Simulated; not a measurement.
# Ti5WC6: one candidate of a structure search

Aim: relax a trial structure of Ti5WC6 and see where it ends.

Program: an electronic-structure code. Level of theory: DFT PBE, scalar-relativistic, plane waves, PAW. These are calculated values, not measurements.

### 1 The starting structure

Symmetry: P-3m1, No. 164, trigonal system. Conventional cell: a = 3.063 Å, b = 3.063 Å, c = 15.072 Å, α = 90.00°, β = 90.00°, γ = 120.00°. Ti (site symmetry 3m) has 6 C at 2.15 to 2.18 Å in its first shell of neighbours. Ti (site symmetry 3m) has 6 C at 2.16 to 2.18 Å in its first shell of neighbours. Ti (site symmetry -3m) is surrounded by 6 C at 2.17 Å. Around W (site symmetry -3m) lie 6 C at 2.17 Å. Around C (site symmetry 3m) lie 3 W at 2.17 Å and 3 Ti at 2.18 Å. C (site symmetry 3m) has 6 Ti at 2.15 to 2.18 Å in its first shell of neighbours. C (site symmetry 3m) is surrounded by 6 Ti at 2.16 to 2.17 Å.

Coordinates:

```cif
data_structure
_symmetry_space_group_name_H-M 'P 1'
_symmetry_Int_Tables_number 1
_cell_length_a 3.0634
_cell_length_b 3.0634
_cell_length_c 15.0721
_cell_angle_alpha 90.000
_cell_angle_beta 90.000
_cell_angle_gamma 120.000
_cell_volume 122.49
loop_
_atom_site_label
_atom_site_type_symbol
_atom_site_fract_x
_atom_site_fract_y
_atom_site_fract_z
_atom_site_occupancy
Ti1 Ti 0.66667 0.33333 0.66866 1
Ti2 Ti 0.33333 0.66667 0.33134 1
Ti3 Ti 0.66667 0.33333 0.16525 1
Ti4 Ti 0.00000 0.00000 0.00000 1
Ti5 Ti 0.33333 0.66667 0.83475 1
W1 W 0.00000 0.00000 0.50000 1
C1 C 0.33333 0.66667 0.58371 1
C2 C 0.66667 0.33333 0.41630 1
C3 C 0.00000 0.00000 0.24993 1
C4 C 0.33333 0.66667 0.08330 1
C5 C 0.66667 0.33333 0.91670 1
C6 C 0.00000 0.00000 0.75007 1
```

The start is the relaxed end of an invented cell (made as: elements ordered on the sites of the TiC type, W/Ti on Ti (P-3m1, No. 164)), taken up again for a closer look.

### 2 The guess as it stands, on a coarse mesh

input.yaml

```yaml
crystal:
  lattice:
    - [3.0634162, 0.0, 0.0]
    - [-1.5317081, 2.6529962, 0.0]
    - [0.0, 0.0, 15.0720941]
  atoms:
    - { symbol: Ti, position: [0.6666667, 0.3333333, 0.668658] }
    - { symbol: Ti, position: [0.3333333, 0.6666667, 0.331342] }
    - { symbol: Ti, position: [0.6666667, 0.3333333, 0.165246] }
    - { symbol: Ti, position: [0.0, 0.0, 0.0] }
    - { symbol: Ti, position: [0.3333333, 0.6666667, 0.834754] }
    - { symbol: W, position: [0.0, 0.0, 0.5] }
    - { symbol: C, position: [0.3333333, 0.6666667, 0.583705] }
    - { symbol: C, position: [0.6666667, 0.3333333, 0.416295] }
    - { symbol: C, position: [0.0, 0.0, 0.249931] }
    - { symbol: C, position: [0.3333333, 0.6666667, 0.083299] }
    - { symbol: C, position: [0.6666667, 0.3333333, 0.916701] }
    - { symbol: C, position: [0.0, 0.0, 0.750069] }
basis:
  ecutwfc: 420
kpoints:
  mp_grid: { grid: [6, 6, 1] }
hamiltonian:
  xc: pbe
scf:
  occupations: { method: gaussian, width: 0.1 }
  lower_state_search: "off"
output:
  forces: true
  stress: true
  eigenvalues: true
```

On the command line:

```
> dft run input.yaml --threads 4 --pin off --max-ram 8192MiB --backend cpu --events-out ev --progress --plain --runs-dir out
```

Standard output, cut to the lines that bear on the results:

```text
[...]
SCF converged after 8 iterations
Free energy (F): -24397.260876 eV
[...]
E sigma→0 (E₀):  -24397.250616 eV
Entropy (-TS):   -0.020519 eV (-1.710 meV/atom)
Fermi energy:    16.065845 eV
[...]
--- Forces (eV/Å), atoms counted from 1 ---
  atom   1  Ti     0.00000000    -0.00000000     0.27773344
  atom   2  Ti    -0.00000000     0.00000000    -0.27773344
  atom   3  Ti     0.00000000     0.00000000    -0.16980646
  atom   4  Ti     0.00000000     0.00000000     0.00000000
  atom   5  Ti    -0.00000000    -0.00000000     0.16980646
  atom   6  W     -0.00000000     0.00000000     0.00000000
  atom   7  C      0.00000000    -0.00000000    -0.10943669
  atom   8  C     -0.00000000     0.00000000     0.10943669
[...]
--- Stress (GPa, compression-positive) ---
        0.436386      -0.000000       0.000000
        0.000000       0.436386       0.000000
        0.000000       0.000000      -0.799218
  P = ⅓ Tr σ = 0.0245 GPa (0.245 kbar)
--- Band table (eV; the first three rows and the last of 7) ---
[...]
```

It took 0.91 s on 4 threads of Intel Xeon Platinum 8488C (Sapphire Rapids), shared host; peak memory 0.59 GiB.

From the probe: pressure 0.0 GPa, largest force 0.28 eV/Å, gap on this mesh none (metal). The relaxation goes to the converged mesh at once.

### 3 Spin check on a coarse mesh

input.yaml: that of step 2 with these lines changed.

```diff
@@ -6,7 +6,7 @@
   atoms:
-    - { symbol: Ti, position: [0.6666667, 0.3333333, 0.668658] }
-    - { symbol: Ti, position: [0.3333333, 0.6666667, 0.331342] }
-    - { symbol: Ti, position: [0.6666667, 0.3333333, 0.165246] }
-    - { symbol: Ti, position: [0.0, 0.0, 0.0] }
-    - { symbol: Ti, position: [0.3333333, 0.6666667, 0.834754] }
+    - { symbol: Ti, position: [0.6666667, 0.3333333, 0.668658], spin: 1.0 }
+    - { symbol: Ti, position: [0.3333333, 0.6666667, 0.331342], spin: 1.0 }
+    - { symbol: Ti, position: [0.6666667, 0.3333333, 0.165246], spin: 1.0 }
+    - { symbol: Ti, position: [0.0, 0.0, 0.0], spin: 1.0 }
+    - { symbol: Ti, position: [0.3333333, 0.6666667, 0.834754], spin: 1.0 }
     - { symbol: W, position: [0.0, 0.0, 0.5] }
@@ -31 +31,4 @@
   eigenvalues: true
+  populations: true
+magnetization:
+  spin_polarized: true
```

On the command line:

```
> dft run input.yaml --threads 4 --pin off --max-ram 8192MiB --backend cpu --events-out ev --progress --plain --runs-dir out
```

Standard output, cut to the lines that bear on the results:

```text
[...]
SCF converged after 18 iterations
Magnetization: 0.0000 μB (49.0000 up, 49.0000 down)
Absolute magnetization: 0.0000 μB (∫|ρ↑−ρ↓|, with the PAW one-centre terms)
Spin contamination: 0.0000 ħ² per cell (⟨S²⟩ above its minimum at these occupations)
[...]
Free energy (F): -24397.260876 eV
[...]
E sigma→0 (E₀):  -24397.250616 eV
Entropy (-TS):   -0.020519 eV (-1.710 meV/atom)
Fermi energy:    16.065851 eV
[...]
--- Forces (eV/Å), atoms counted from 1 ---
  atom   1  Ti     0.00000000    -0.00000000     0.27777816
  atom   2  Ti    -0.00000000     0.00000000    -0.27777816
  atom   3  Ti     0.00000000     0.00000000    -0.16982214
  atom   4  Ti     0.00000000    -0.00000000     0.00000000
  atom   5  Ti     0.00000000    -0.00000000     0.16982214
  atom   6  W     -0.00000000    -0.00000000     0.00000000
  atom   7  C      0.00000000    -0.00000000    -0.10943895
  atom   8  C     -0.00000000     0.00000000     0.10943895
[...]
--- Stress (GPa, compression-positive) ---
        0.436444       0.000000       0.000000
       -0.000000       0.436444       0.000000
        0.000000       0.000000      -0.799144
  P = ⅓ Tr σ = 0.0246 GPa (0.246 kbar)
--- Band table (eV; the first three rows and the last of 14) ---
[...]
--- Löwdin populations: 12 sites ---
  site symbol       q [e]    m [muB]
     0     Ti     11.1626    -0.0000
     1     Ti     11.1626    -0.0000
     2     Ti     11.1507    -0.0000
     3     Ti     11.1598     0.0000
     4     Ti     11.1507    -0.0000
     5      W     13.0871     0.0000
     6      C      4.8004     0.0000
     7      C      4.8004     0.0000
     8      C      4.8073     0.0000
     9      C      4.7980     0.0000
    10      C      4.7980     0.0000
    11      C      4.8073     0.0000
  spilling = 0.003217 (of n_electrons = 98.000000)
```

Run time: 3.2 s. Hardware: 4 threads of Intel Xeon Platinum 8488C (Sapphire Rapids), shared host; peak memory 0.6 GiB.

By site:

| atom | Löwdin electrons |
| --- | --- |
| Ti1 | 11.16 |
| Ti2 | 11.16 |
| Ti3 | 11.15 |
| Ti4 | 11.16 |
| Ti5 | 11.15 |
| W6 | 13.09 |
| C7 | 4.80 |
| C8 | 4.80 |
| C9 | 4.81 |
| C10 | 4.80 |
| C11 | 4.80 |
| C12 | 4.81 |

The Löwdin counts miss 0.32 of the 98 electrons, which the atomic orbitals do not span, so they are no charges.

The same cell is solved with trial moments on Ti. The largest site moment that stays is 0.00 μB and the cell's total 0.00 μB. The workflow keeps spin only above 0.25 μB on a site, so the next run goes without spin.

### 4 Relaxation on the finer mesh

input.yaml

```yaml
crystal:
  lattice:
    - [3.0634162, 0.0, 0.0]
    - [-1.5317081, 2.6529962, 0.0]
    - [0.0, 0.0, 15.0720941]
  atoms:
    - { symbol: Ti, position: [0.6666667, 0.3333333, 0.668658] }
    - { symbol: Ti, position: [0.3333333, 0.6666667, 0.331342] }
    - { symbol: Ti, position: [0.6666667, 0.3333333, 0.165246] }
    - { symbol: Ti, position: [0.0, 0.0, 0.0] }
    - { symbol: Ti, position: [0.3333333, 0.6666667, 0.834754] }
    - { symbol: W, position: [0.0, 0.0, 0.5] }
    - { symbol: C, position: [0.3333333, 0.6666667, 0.583705] }
    - { symbol: C, position: [0.6666667, 0.3333333, 0.416295] }
    - { symbol: C, position: [0.0, 0.0, 0.249931] }
    - { symbol: C, position: [0.3333333, 0.6666667, 0.083299] }
    - { symbol: C, position: [0.6666667, 0.3333333, 0.916701] }
    - { symbol: C, position: [0.0, 0.0, 0.750069] }
basis:
  ecutwfc: 420
kpoints:
  mp_grid: { grid: [12, 12, 4] }
hamiltonian:
  xc: pbe
scf:
  occupations: { method: gaussian, width: 0.1 }
output:
  forces: true
  stress: true
  eigenvalues: true
relax:
  adjacent_minimum: "off"
  f_tol: 0.01
  max_steps: 80
  cell: { stress_tol: 0.05 }
```

On the command line:

```
> dft run input.yaml --threads 4 --pin off --max-ram 8192MiB --backend cpu --events-out ev --progress --plain --runs-dir out
```

Standard output, cut to the lines that bear on the results:

```text
Warning: RAYON_NUM_THREADS=4 ignored (pool sized by the plan → 4); use --threads N
[...]
Pseudopotentials: kind: paw
Pseudopotential: Ti, paw, valence charge 12, recommended cutoff 420 eV (normal), Ti.paw
Pseudopotential: W, paw, valence charge 14, recommended cutoff 420 eV (normal), W.paw
Pseudopotential: C, paw, valence charge 4, recommended cutoff 420 eV (normal), C.paw
Functional definition: PBE
[...]
Crystal: 12 atoms, lattice volume = 122.494 Å³
Basis set: ecut = 420 eV, 2379 PW (Γ), exchange–correlation on 48×48×216 points (8 copies of the dense FFT grid, shifted against one another)
Bands: 61, of which v1, the nominal top of the filled ones, is band 49 counted from 1 (48 counted from 0)
Symmetry: 12 space group operations
Space group: P-3m1 (ITA 164), of the structure as read, at distance tolerance 5.0e-5 Å
k-points: 69 of 576
[...]
  cell:  # Å, volume = 122.4944 Å³
    - [3.0634161702290545, 0.0, 0.0]
    - [-1.5317080851145273, 2.6529962257823954, 0.0]
    - [0.0, 0.0, 15.0720941]
  atoms:
    - { symbol: Ti, position: [0.6666666666666665, 0.3333333333333333, 0.6686580000000001] }
    - { symbol: Ti, position: [0.3333333333333333, 0.6666666666666666, 0.3313420000000001] }
    - { symbol: Ti, position: [0.6666666666666665, 0.3333333333333333, 0.165246] }
    - { symbol: Ti, position: [0.0, 0.0, 0.0] }
    - { symbol: Ti, position: [0.3333333333333333, 0.6666666666666666, 0.8347540000000001] }
    - { symbol: W, position: [0.0, 0.0, 0.5000000000000001] }
    - { symbol: C, position: [0.3333333333333333, 0.6666666666666666, 0.5837050000000001] }
    - { symbol: C, position: [0.6666666666666665, 0.3333333333333333, 0.4162950000000001] }
    - { symbol: C, position: [0.0, 0.0, 0.24993100000000001] }
    - { symbol: C, position: [0.3333333333333333, 0.6666666666666666, 0.083299] }
    - { symbol: C, position: [0.6666666666666665, 0.3333333333333333, 0.9167010000000001] }
    - { symbol: C, position: [0.0, 0.0, 0.7500690000000001] }
```

Wall time 13 s (4 threads of Intel Xeon Platinum 8488C (Sapphire Rapids), shared host); peak memory 0.85 GiB.

Relaxation path:

```csv
step,energy from step 1 (eV/cell),largest force component (eV/Å),pressure (GPa),volume (Å³)
1,0.0000,0.0053,0.01,122.49
2,0.0000,0.0054,0.01,122.49
```

Step 1 is the start. Step 2 repeats the geometry before it on a plane-wave basis chosen anew for that cell, so its energy need not be comparable with the rows above.

|  | before | after | change |
| --- | --- | --- | --- |
| a (Å) | 3.063 | 3.063 | 0.0 % |
| b (Å) | 3.063 | 3.063 | 0.0 % |
| c (Å) | 15.072 | 15.072 | 0.0 % |
| volume (Å³/atom) | 10.21 | 10.21 | 0.0 % |
| shortest distance (Å) | 2.153 | 2.153 | 0.0 % |
| space group (0.01 Å) | P-3m1 | P-3m1 | same |

Forces and stress were held to the start's 12 operations: a distortion of lower symmetry was not tested.

### 5 A run with other settings

input.yaml

```yaml
crystal:
  lattice:
    - [3.0634161702, 0.0, 0.0]
    - [-1.5317080851, 2.6529962258, 0.0]
    - [0.0, 0.0, 15.0720941]
  atoms:
    - { symbol: Ti, position: [0.6666666667, 0.3333333333, 0.668658] }
    - { symbol: Ti, position: [0.3333333333, 0.6666666667, 0.331342] }
    - { symbol: Ti, position: [0.6666666667, 0.3333333333, 0.165246] }
    - { symbol: Ti, position: [0.0, 0.0, 0.0] }
    - { symbol: Ti, position: [0.3333333333, 0.6666666667, 0.834754] }
    - { symbol: W, position: [0.0, 0.0, 0.5] }
    - { symbol: C, position: [0.3333333333, 0.6666666667, 0.583705] }
    - { symbol: C, position: [0.6666666667, 0.3333333333, 0.416295] }
    - { symbol: C, position: [0.0, 0.0, 0.249931] }
    - { symbol: C, position: [0.3333333333, 0.6666666667, 0.083299] }
    - { symbol: C, position: [0.6666666667, 0.3333333333, 0.916701] }
    - { symbol: C, position: [0.0, 0.0, 0.750069] }
basis:
  ecutwfc: 420
kpoints:
  mp_grid: { grid: [12, 12, 4] }
hamiltonian:
  xc: pbe
scf:
  occupations: { method: fixed }
  max_iter: 100
output:
  forces: true
  eigenvalues: true
  stress: true
```

On the command line:

```
> dft run input.yaml --threads 4 --pin off --max-ram 8192MiB --backend cpu --events-out ev --progress --plain --runs-dir out
```

Standard output, cut to the lines that bear on the results:

```text
Warning: RAYON_NUM_THREADS=4 ignored (pool sized by the plan → 4); use --threads N
[...]
Pseudopotentials: kind: paw
Pseudopotential: Ti, paw, valence charge 12, recommended cutoff 420 eV (normal), Ti.paw
Pseudopotential: W, paw, valence charge 14, recommended cutoff 420 eV (normal), W.paw
Pseudopotential: C, paw, valence charge 4, recommended cutoff 420 eV (normal), C.paw
Functional definition: PBE
[...]
Crystal: 12 atoms, lattice volume = 122.494 Å³
Basis set: ecut = 420 eV, 2379 PW (Γ), exchange–correlation on 48×48×216 points (8 copies of the dense FFT grid, shifted against one another)
Bands: 61, of which v1, the nominal top of the filled ones, is band 49 counted from 1 (48 counted from 0)
Symmetry: 12 space group operations
Space group: P-3m1 (ITA 164), of the structure as read, at distance tolerance 5.0e-5 Å
k-points: 69 of 576
[...]
SCF iter   1: F=—  HF=-24397.065597 eV  |F-HF|=—  |Δ(HF+E_count)|=         —  Δρ=6.40e-3  dr2=6.35e-1  ethr=1.77e-3  ⟨swp⟩=3.6  Hψ=13945  notcnv=0  defer=523
[...]
WARN: a fill by count may have filled part of one level: at k-index 2 the highest filled band, 15.941237 eV, and the lowest empty band, 15.941237 eV, stand 1.421e-14 eV apart, within the solve's uncertainty, 3.162e-4 eV. If they are one level, whatever splits it, however little, can move [...]
SCF converged after 9 iterations
Free energy (F): -24397.039993 eV
[...]
E sigma→0 (E₀):  -24397.039993 eV
Fermi energy:    17.079745 eV
[...]
--- Forces (eV/Å), atoms counted from 1 ---
  atom   1  Ti    -0.00000000    -0.00000000    -0.28219519
  atom   2  Ti     0.00000000     0.00000000     0.28219519
  atom   3  Ti     0.00000000     0.00000000     0.24674675
  atom   4  Ti    -0.00000000     0.00000000     0.00000000
  atom   5  Ti    -0.00000000    -0.00000000    -0.24674675
  atom   6  W     -0.00000000    -0.00000000     0.00000000
  atom   7  C      0.00000000    -0.00000000    -0.14381442
  atom   8  C     -0.00000000     0.00000000     0.14381442
[...]
--- Stress (GPa, compression-positive) ---
        1.471153       0.000000      -0.000000
        0.000000       1.471153       0.000000
       -0.000000       0.000000      -2.179705
  P = ⅓ Tr σ = 0.2542 GPa (2.542 kbar)
--- Band table (eV; the first three rows and the last of 69) ---
[...]
```

Run time: 6.4 s. Hardware: 4 threads of Intel Xeon Platinum 8488C (Sapphire Rapids), shared host; peak memory 0.81 GiB.

### 6 A look at that input

This run ends as converged, with warnings (band overlap at count, metallic iterate, unresolved pair at count). Its log warns: «a fill by count may have filled part of one level: at k-index 2 the highest filled band, 15.941237 eV, and the lowest empty band, 15.941237 eV, stand 1.421e-14 eV apart ...»

In the input, scf.occupations.method is fixed; scf.occupations.width is missing. What could go wrong: fixed occupations where they can't hold. The run converged, but that does not make its result sound.

To undo it: set scf.occupations.method to gaussian and scf.occupations.width to 0.1.

| run | ending | energy change | pressure (GPa) | gap (eV) | force (eV/Å) | cycles | time |
| --- | --- | --- | --- | --- | --- | --- | --- |
| step 4 | converged | 0 | 0.0 | 0.00 | 0.01 | - | 13 s |
| altered | converged | +16.5 meV/atom (σ→0) | 0.3 | 0.00 | 0.28 | 9 | 6.4 s |

Changing the smearing moves the energy by +16.5 meV/atom (σ→0 values), and the largest force goes from 0.01 to 0.28 eV/Å.

### 7 What came out

| quantity | value |
| --- | --- |
| symmetry at the end (tolerance 0.05 Å) | space group P-3m1 (No. 164) |
| conventional cell | a = 3.063 Å, b = 3.063 Å, c = 15.072 Å, α = 90.00°, β = 90.00°, γ = 120.00° |
| volume | 10.21 Å³/atom |
| energy over the elements | -0.70 eV/atom |
| gap on the mesh | none (metal) |

**Reading.** The space group P-3m1 (No. 164) is kept, at nearly the size of the first guess. It lies below the elements, which doesn't yet make it stable: competing phases were not computed in this session. No finished test with a distortion of lower symmetry is shown, so the end may be a saddle point. The runs treat W without spin-orbit coupling. Other magnetic orders were not searched.
